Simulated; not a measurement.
**MnO in the NiAs-type structure**

Level of theory: DFT, PBE, scalar-relativistic, collinear spin; plane waves to 420 eV with PAW datasets, Γ-centred 12×12×8 mesh, 0.05 eV Gaussian smearing; PAW files: the program's generated set soft_2.

```yaml
crystal:
  lattice:
    - [3.07796, 0.00000, 0.00000]
    - [-1.53898, 2.66559, 0.00000]
    - [0.00000, 0.00000, 5.29956]
  atoms:
    - { symbol: Mn, position: [0.00000, 0.00000, 0.00000] }
    - { symbol: Mn, position: [0.00000, 0.00000, 0.50000] }
    - { symbol: O, position: [0.33333, 0.66667, 0.25000] }
    - { symbol: O, position: [0.66667, 0.33333, 0.75000] }
```

This is a trial structure; measured cells of the compound in the Crystallography Open Database are in space groups P63mc, Fm-3m (rock salt).

Magnetic state: antiferromagnetic, site spin moments Mn 3.95, -3.95 μB.

The geometry was relaxed with PBE and stays fixed; the gap of the first row includes a band path, the others are on their meshes. A negative pressure means that the level wants a smaller cell.

```tsv
level	k-mesh	gap (eV)	P (GPa)	largest spin moment (μB)	rough cost (core-min)
PBE	12×12×8	0.88	-0.1	3.95	–
r²SCAN	12×12×8, 500 eV	1.80	-1.4	4.14	1.3
```

Q: One more run on this cell gave a gap of 0.88 eV, a pressure of -0.1 GPa, a largest spin moment of 3.94 μB. Which level was it?
A. PBE with spin–orbit coupling, moments started along [001] (12×12×8)
B. LDA (12×12×8)
C. PBEsol (12×12×8)
D. HSE06 (6×6×4)

A: A.

Q: One more run on this cell gave a gap of 3.05 eV, a pressure of 0.8 GPa, a largest spin moment of 4.23 μB. Which level was it?
A. PBE with spin–orbit coupling, moments started along [001] (12×12×8)
B. LDA (12×12×8)
C. HSE06 (6×6×4)
D. PBEsol (12×12×8)

A: C.

The levels offered and not asked for:
```csv
level,k-mesh,gap (eV),P (GPa),largest spin moment (μB),rough cost (core-min)
PBEsol,12×12×8,0.77,-7.4,3.93,–
LDA,12×12×8,0.47,-15.0,3.86,–
```

**Reading the ladder.**

To first order a pressure P at this geometry moves the equilibrium volume by ΔV/V ≈ P/B0, with B0 = 137 GPa from PBE's equation of state: r²SCAN −1.38/136.9 = −1.0 %, about 10.8 Å³/atom; PBEsol −7.37/136.9 = −5.4 %, about 10.3 Å³/atom; LDA −15.00/136.9 = −11.0 %, about 9.7 Å³/atom; HSE06 0.79/136.9 = +0.6 %, about 10.9 Å³/atom (from 10.87). These are estimates, not relaxations, and those over 6 % overshoot where the cell shrinks, since it stiffens.

The pressures rise from LDA over PBEsol to PBE. The gradient terms favour an uneven density and so weaken the binding; PBEsol's are smaller than PBE's, and LDA has none.

Spin–orbit coupling leaves the gap on the mesh nearly as it is, so the states at the edges carry little orbital momentum on heavy atoms, or both edges shift alike.

HSE06 widens the gap from 0.88 to 3.05 eV (meshes differ): its quarter of short-range exact exchange removes part of the self-interaction that holds occupied states too high in PBE.

Site moments are integrated over atomic spheres, and over Gaussian weights of 0.5 Å with spin–orbit coupling, which catches less, so rows with and without it don't compare exactly; the coupling itself also lowers spin moments.

Kohn–Sham gaps of semilocal functionals lie under measured ones, often by a third or more. The run wasn't fully tested for a lower electronic state.

Levels after the first row that show no cost went on from its state.

Open d and f shells can converge to several self-consistent states; this is the one that the run reached.

The hybrid's mesh is coarser. The hybrid's pressure is less tightly converged. Pressures are a third of the stress tensor's trace; costs are rough, on shared cores (Arm Neoverse V2).
